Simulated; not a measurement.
# What internal relaxation does to the elastic constants of GaO

Theory: DFT PBE, scalar-relativistic, plane waves, PAW. Cutoff 420 eV, 12×12×12 k-points (Γ-centred), fixed occupations. No spin polarisation.

Relaxed structure:
```
Ga O
1.0
     1.55043    0.89514    7.32093
    -1.55043    0.89514    7.32093
     0.00000   -1.79028    7.32093
Ga O
2 2
Cartesian
  0.0000 0.0000 1.2557
  0.0000 0.0000 20.7137
  0.0000 0.0000 16.6298
  0.0000 0.0000 12.6619
```

The cell was built by swapping an element in a database structure (itself possibly hypothetical) and relaxing; it need not be the stable form of this composition. The crystal is built of layers and no dispersion correction was added, so the binding between them is poorly described, and with it their spacing and whatever depends on it.

Clamped-ion constants (GPa, Voigt order; atoms follow the strain homogeneously):
```
248.8  88.6  38.0   0.5   0.0   0.0
 88.6 248.8  38.0  -0.5   0.0   0.0
 38.0  38.0 141.1   0.0   0.0   0.0
  0.5  -0.5   0.0  53.4   0.0   0.0
  0.0   0.0   0.0   0.0  53.4   0.5
  0.0   0.0   0.0   0.0   0.5  80.1
```

Task: What are the constants once the atoms relax in each strained cell?

Result:
```
190.5  68.0   2.9   1.2   0.0   0.0
 68.0 190.5   2.9  -1.2   0.0   0.0
  2.8   2.8   4.5   0.0   0.0   0.0
  1.2  -1.2   0.0   2.5   0.0   0.0
  0.0   0.0   0.0   0.0   2.5   1.2
  0.0   0.0   0.0   0.0   1.2  61.3
```
The Voigt shear modulus goes from 69.0 to 34.1 GPa and the Voigt bulk modulus from 107.5 to 59.2 GPa. Relaxation subtracts ΛᵀK⁻¹Λ/V, with Λ the forces that a strain puts on the atoms and K the zone-centre force constants. At a stable cell this can only lower the diagonal constants, and it acts only for strains that share their symmetry with an optical mode; elsewhere, and where the coupling is weak, the constants hardly move.

Cost: 2 runs of about 52 core-minutes in all, on Arm Neoverse V2 (shared hosts).